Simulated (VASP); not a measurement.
Input of a VASP 6.6.1 run:

Contents of INCAR:

```
PREC     = Accurate       # precision mode
ENCUT    = 520            # plane-wave cutoff, eV
EDIFF    = 1E-6           # SCF threshold, eV
ISMEAR   = 0              # smearing method
SIGMA    = 0.01           # smearing width, eV
LREAL    = False          # projectors in reciprocal space
LASPH    = True           # aspherical terms in the spheres
NELM     = 100            # most SCF steps
ALGO     = Fast           # electronic algorithm
ISIF     = 2              # what is computed and relaxed
LWAVE    = False          # write WAVECAR
LCHARG   = False          # write CHGCAR
GGA      = PE             # functional
NBANDS   = 12             # bands
```

The input KPOINTS:

```
Automatic mesh
0
Gamma
  4 4 4
```

File POSCAR:

```
CsH
1.0
    0.0000000000      3.4951746506      3.4951746506
    3.4951746506      0.0000000000      3.4951746506
    3.4951746506      3.4951746506      0.0000000000
Cs H
1 1
Direct
    0.0000000000      0.0000000000      0.0000000000
    0.2500000000      0.2500000000      0.2500000000
```

Potentials or basis: VASP PAW PBE potentials, release 64 (Cs_sv, H).

Run with:

```sh
$ cat potpaw_PBE.64/Cs_sv/POTCAR potpaw_PBE.64/H/POTCAR > POTCAR
$ mpirun -np 1 vasp_std > vasp.out
```

(1) Predict the band gap on the k mesh.

(2) Predict the pressure.

Answers

(1) 2.87 eV, indirect (least direct gap 2.91 eV).

(2) 0.0 GPa.

Caveat: spin-orbit coupling is left out, which moves the levels of the heavy elements.

Run time: the PBE single point behind this (2 atoms in its input) took 10 s (wall time) on one MPI rank of Intel Xeon Platinum 8488C (Sapphire Rapids). The host was shared with other jobs.
